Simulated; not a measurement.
The cell is SrGeO3 in the cubic perovskite structure; cell and atoms were relaxed with r2SCAN. Space group Pm-3m (No. 221), cubic; conventional cell a = 3.803 Å, 11.00 Å³ an atom. Around Sr lie 12 O at 2.69 Å; around Ge lie 6 O at 1.90 Å; around O lie 2 Ge at 1.90 Å and 4 Sr at 2.69 Å.

```xyz
5
Lattice="3.8028 0.0000 0.0000 0.0000 3.8028 0.0000 0.0000 0.0000 3.8028" Properties=species:S:1:pos:R:3 pbc="T T T"
Sr    0.0000    0.0000    0.0000
Ge    1.9014    1.9014    1.9014
O     1.9014    1.9014    0.0000
O     1.9014    0.0000    1.9014
O     0.0000    1.9014    1.9014
```

The questions ask for values computed with an electronic-structure code on this geometry. (Calculated; spin-unpolarised; the phase may be known or hypothetical.)

Q: Is there a gap with LDA, and of what kind?

A: The LDA gap is indirect, 0.15 eV (R to Γ), below the direct gap of 0.93 eV at Γ.

Q: How does the gap change from LDA to r2SCAN (6×6×6)?

A: With r2SCAN the valence top lies at R and the conduction bottom at Γ, 0.95 eV higher; the smallest vertical gap, at Γ, is 1.71 eV. The gap differs by +0.80 eV from LDA's.

Q: What does DDH-PBE0 give for the gap (4×4×4 mesh)?

A: With DDH-PBE0 the valence top lies at R and the conduction bottom at Γ, 2.27 eV higher; the smallest vertical gap, at Γ, is 3.00 eV. The share of exact exchange is 0.205. The gap differs by +2.12 eV from LDA's.

Q: Order these levels by the gap that they give, smallest first.
A. LDA
B. PBE
C. DDH-PBE0
D. PBE0
E. LC-ωPBE
F. HSE06
G. r2SCAN

A: A (0.15 eV), B (0.30 eV), G (0.95 eV), F (2.01 eV), C (2.27 eV), D (2.73 eV), E (7.46 eV).

Q: Roughly how does the cost of the DDH-PBE0 run (4×4×4) compare with r2SCAN's (6×6×6)?

A: About 16 times as much (50 core-seconds against 3 core-seconds, on 4 threads of Intel(R) Xeon(R) 6975P-C (Granite Rapids), on a shared host).

Q: What are ε∞ and the Born charges with r2SCAN?

A: ε∞: 4.28 in all directions. Born charges, averaged over directions: Sr +2.56, Ge +4.54, O -2.37 e.

The runs are scalar-relativistic, without spin-orbit coupling.

The meshes of the hybrids are coarse, so their gaps aren't converged to the digits shown.
